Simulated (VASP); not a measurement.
# Settings for CdS: band structure

CdS, P3m1 (no. 156), 2 atoms in the cell. PBEsol; PAW potentials Cd, S (PBE set). VASP 6.6.1.

Wanted: band energies at the path's corners within 0.006 eV; gap on the path within 0.003 eV.

What the run is for: bands; Route: KPOINTS_OPT.

Caution: the series after EDIFF ran at its loose choice, so their scatter is partly unfinished convergence.

Band energies at the path's corners: the two highest filled and two next bands alone, counted from the valence top.

POSCAR:
```
CdS
1.0
    4.2611695877      0.0000000000      0.0000000000
   -2.1305847939      3.6902811128      0.0000000000
    0.0000000000      0.0000000000      5.8041729400
Cd S
1 1
Direct
    0.0000000000      0.0000000000      0.4426919200
    0.6666666667      0.3333333333      0.4343080800
```

The series start from Plane-wave cutoff (eV): 320; k-point mesh: 5 × 5 × 3; k points a path segment: 12; Electronic threshold (eV): 1e-6; Precision mode (PREC): Accurate; Bands in all (NBANDS): 21. Each series keeps the choices made before it, and each single choice may use up half of a tolerance.

## Plane-wave cutoff (eV)

| Plane-wave cutoff (eV) | Band energies at the path's corners, largest deviation (eV) | Gap on the path (eV) | Time (s) |
|---|---|---|---|
| 220 | 0.0261 | 1.4099 | 13 |
| 280 | 0.0072 | 1.4073 | 14 |
| 320 | 0.0065 | 1.4082 | 25 |
| 360 | 0.0042 | 1.4105 | 28 |
| 440 | 0.0007 | 1.4135 | 39 |
| 550 (reference) | 0.0000 | 1.4142 | 55 |

Chosen: 440, the loosest value from which every tighter one stays within half of the tolerance.

## k-point mesh

| k-point mesh | Band energies at the path's corners, largest deviation (eV) | Gap on the path (eV) | Time (s) |
|---|---|---|---|
| 2 × 2 × 2 | 0.2431 | 1.2587 | 32 |
| 3 × 3 × 2 | 0.0657 | 1.3758 | 33 |
| 4 × 4 × 3 | 0.0237 | 1.4040 | 36 |
| 5 × 5 × 3 | 0.0094 | 1.4135 | 39 |
| 6 × 6 × 4 | 0.0040 | 1.4172 | 48 |
| 8 × 8 × 5 | 0.0005 | 1.4195 | 62 |
| 9 × 9 × 6 (reference) | 0.0000 | 1.4198 | 68 |

Chosen: 8 × 8 × 5.

## k points a path segment

| k points a path segment | Band energies at the path's corners, largest deviation (eV) | Gap on the path (eV) | Time (s) |
|---|---|---|---|
| 5 | 0.0000 | 1.4195 | 36 |
| 8 | 0.0000 | 1.4195 | 42 |
| 12 | 0.0000 | 1.4195 | 62 |
| 20 | 0.0000 | 1.4195 | 77 |
| 32 (reference) | 0.0000 | 1.4195 | 98 |

Chosen: 5.

## Electronic threshold (eV)

| Electronic threshold (eV) | Band energies at the path's corners, largest deviation (eV) | Gap on the path (eV) | Time (s) |
|---|---|---|---|
| 0.001 | 0.0242 | 1.4147 | 22 |
| 0.0001 | 0.0013 | 1.4194 | 29 |
| 1e-5 | 0.0013 | 1.4194 | 29 |
| 1e-6 | 0.0002 | 1.4195 | 36 |
| 1e-7 (reference) | 0.0000 | 1.4194 | 37 |

Chosen: 0.0001.

## Precision mode (PREC)

| Precision mode (PREC) | Band energies at the path's corners, largest deviation (eV) | Gap on the path (eV) | Time (s) |
|---|---|---|---|
| SingleN | 0.1179 | 1.4067 | 14 |
| Normal | 0.0001 | 1.4194 | 14 |
| Accurate (reference) | 0.0000 | 1.4194 | 29 |

Chosen: Normal.

## Bands in all (NBANDS)

| Bands in all (NBANDS) | Band energies at the path's corners, largest deviation (eV) | Gap on the path (eV) | Time (s) |
|---|---|---|---|
| 11 | 0.0007 | 1.4189 | 7.8 |
| 12 | 0.0007 | 1.4189 | 8.5 |
| 13 | 0.0006 | 1.4190 | 9.3 |
| 15 | 0.0004 | 1.4190 | 12 |
| 21 | 0.0004 | 1.4194 | 14 |
| 31 (reference) | 0.0000 | 1.4193 | 20 |

Chosen: 11.

## All choices together

| Input | Band energies at the path's corners, largest deviation (eV) | Gap on the path (eV) | Time (s) |
|---|---|---|---|
| the program's defaults (naive) | 0.0283 | 1.3921 | 8.0 |
| chosen settings | 0.0032 | 1.4189 | 7.8 |
| reference settings throughout | 0.0000 | 1.4205 | 295 |

The tolerance is met.

## The input

INCAR:
```
GGA      = PS             # functional
ISMEAR   = 0              # smearing method
SIGMA    = 0.03           # smearing width, eV
LWAVE    = F              # write WAVECAR
LCHARG   = F              # write CHGCAR
NBANDS   = 11             # bands
PREC     = Normal         # precision mode
LASPH    = T              # aspherical terms in the spheres
LREAL    = F              # projectors in reciprocal space
ALGO     = Normal         # electronic algorithm
EDIFF    = 1E-4           # SCF threshold, eV
NELM     = 120            # most SCF steps
GGA_COMPAT= F            
ENCUT    = 440            # plane-wave cutoff, eV
EFERMI   = MIDGAP        
```

KPOINTS:
```
Automatic mesh
0
Gamma
  8 8 5
  0 0 0
```

KPOINTS_OPT:
```
path GMKGALHA,LM,KH
5
line-mode
reciprocal
 0.0000000000  0.0000000000  0.0000000000  G
 0.5000000000  0.0000000000  0.0000000000  M

 0.5000000000  0.0000000000  0.0000000000  M
 0.3333333333  0.3333333333  0.0000000000  K

 0.3333333333  0.3333333333  0.0000000000  K
 0.0000000000  0.0000000000  0.0000000000  G

 0.0000000000  0.0000000000  0.0000000000  G
 0.0000000000  0.0000000000  0.5000000000  A

 0.0000000000  0.0000000000  0.5000000000  A
 0.5000000000  0.0000000000  0.5000000000  L

 0.5000000000  0.0000000000  0.5000000000  L
 0.3333333333  0.3333333333  0.5000000000  H

 0.3333333333  0.3333333333  0.5000000000  H
 0.0000000000  0.0000000000  0.5000000000  A

 0.5000000000  0.0000000000  0.5000000000  L
 0.5000000000  0.0000000000  0.0000000000  M

 0.3333333333  0.3333333333  0.0000000000  K
 0.3333333333  0.3333333333  0.5000000000  H
```

Commands:
```
cat potpaw_PBE.64/Cd/POTCAR potpaw_PBE.64/S/POTCAR > POTCAR
mpirun -np 1 vasp_std > vasp.out
```

Limits: PBEsol gaps are mostly well below measured ones; 5 points a segment give these numbers, but are too few to draw the bands.

The chosen input took VASP 6.6.1 7.8 s on 1 core (Intel Xeon 6975P-C (Granite Rapids)), a shared host.

## An input that fails: damping step far too long

It ends without the result that was asked for.

Changes against the starting input:
```
- ALGO = Normal
- NELM = 120
+ ALGO = Damped
+ NELM = 80
+ TIME = 4.0
```
